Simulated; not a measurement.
**LiCl, a known structure type with other elements, at an estimated volume**

```
Li Cl
1.0
    -2.52957    5.02493    2.56979
     2.54026   -2.49493    5.11519
     2.56277    2.52674    0.00465
Li Cl
4 4
Direct
  0.94188 0.98459 0.01883
  0.01873 0.52856 0.44750
  0.52590 0.75057 0.68318
  0.51524 0.23185 0.24053
  0.17717 0.36958 0.91090
  0.24304 0.84505 0.42713
  0.77015 0.13818 0.61119
  0.76405 0.62330 0.11919
```

Method: r2SCAN, no spin polarisation; PAW, plane waves to 500 eV, 3×3×5 (shifted by 0, 0, 0.5 steps) mesh, cold occupations (width 0.0709 eV), atoms fixed.

**Question.** What does the stress say?

**Answer.** The pressure is 3.3 GPa (compression positive), so with the atoms held at these fractions the cell would first expand; the forces are large, so a full relaxation may end otherwise.

**Question.** Metal or insulator? Give the gap.

**Answer.** The gap on the k mesh is 6.91 eV; the mesh may miss the band edges, so the true gap of this level can be smaller.

**Question.** Describe some of the short contacts.

**Answer.** Li–Cl at 2.22 Å: least valence density 0.17 e/Å³ and ELF 0.04 there, a closed-shell (ionic or weak) contact. These are pseudo-fields; inside the PAW spheres they differ from the all-electron ones.

**Question.** Give the Bader charges.

**Answer.** Bader charges in e: Li +0.91, Cl -0.91. In the mean Li gives up most and Cl takes most.

**Question.** Is it stable against the elements?

**Answer.** -1.96 eV an atom against the elements' usual phases (free molecules for gases, crystals otherwise, with no correction for O₂ or N₂), so it is bound against them; other compounds may still compete. Relaxing would lower it.

Origin: a known structure type with other elements, at an estimated volume, so it need not be a known compound. Caveats: an odd or shifted mesh can miss the band edges, so this level's true gap may be smaller; atoms or cell far from equilibrium.

Cost: the run behind this (8 atoms in its input) took 69 s of wall time on one thread (processor not recorded). The program was a development build.
